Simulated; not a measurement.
# Structure relaxation of B4C

All numbers below come from DFT PBE, scalar-relativistic, plane waves, PAW. Cutoff 420 eV, Γ-centred k mesh, Gaussian smearing, no spin polarisation in the final step.

The start puts B4C on the sites of a reported SnF4 cell (I4/mmm, No. 139), with C in place of Sn, B in place of F, at a guessed volume.

```
B C
1.0
    -1.66140    1.66140    3.25305
     1.66140   -1.66140    3.25305
     1.66140    1.66140   -3.25305
B C
4 1
Direct
  0.23700 0.23700 0.00000
  0.76300 0.76300 0.00000
  0.50000 0.00000 0.50000
  0.00000 0.50000 0.50000
  0.00000 0.00000 0.00000
```

Cell and atoms relax at zero pressure; the relaxation can't lower the symmetry of the start. After a coarse first stage the cell is made exact in the group found at 0.06 Å.

Energies over the elements count from the elements' standard structures at the same level, with no empirical corrections.

(1) Describe the relaxed structure.

(2) What are its volume, energy, density and gap?

## Answers

(1) It keeps I4/mmm (No. 139), but not the shape of the type it started on. Conventional cell: a = 3.906 Å, c = 4.447 Å. Around B on Wyckoff site e (2 atoms of the primitive cell) lie 1 C at 1.46 Å and 1 B at 1.52 Å; B on Wyckoff site c (2 atoms of the primitive cell) has 2 C at 1.95 Å, 4 B at 2.10 Å, 2 B at 2.22 Å and 4 B at 2.44 Å; around C lie 2 B at 1.46 Å.

```cif
data_structure
_symmetry_space_group_name_H-M 'I4/mmm'
_symmetry_Int_Tables_number 139
_cell_length_a 3.9058
_cell_length_b 3.9058
_cell_length_c 4.4467
_cell_angle_alpha 90.000
_cell_angle_beta 90.000
_cell_angle_gamma 90.000
_cell_volume 67.84
loop_
_atom_site_label
_atom_site_type_symbol
_atom_site_symmetry_multiplicity
_atom_site_Wyckoff_symbol
_atom_site_fract_x
_atom_site_fract_y
_atom_site_fract_z
_atom_site_occupancy
B1 B 4 e 0.00000 0.00000 0.32939 1
B2 B 4 c 0.00000 0.50000 0.00000 1
C1 C 2 a 0.00000 0.00000 0.00000 1
```

(2) The volume per atom is 6.78 Å³ and the density is 2.70 g/cm³. The energy over the elements is 1.26 eV/atom. The gap on the 14×14×14 mesh is 0 eV (a metal).

The final run used a 14×14×14 mesh on its 5-atom cell and 0.10 eV smearing. The k mesh leaves about 4 meV/atom of noise in metals. Symmetry constrained the relaxation, so the result can be a saddle point.

Cost: 3 runs of about 0.97 core-minutes in all, on Arm Neoverse V2 (shared hosts).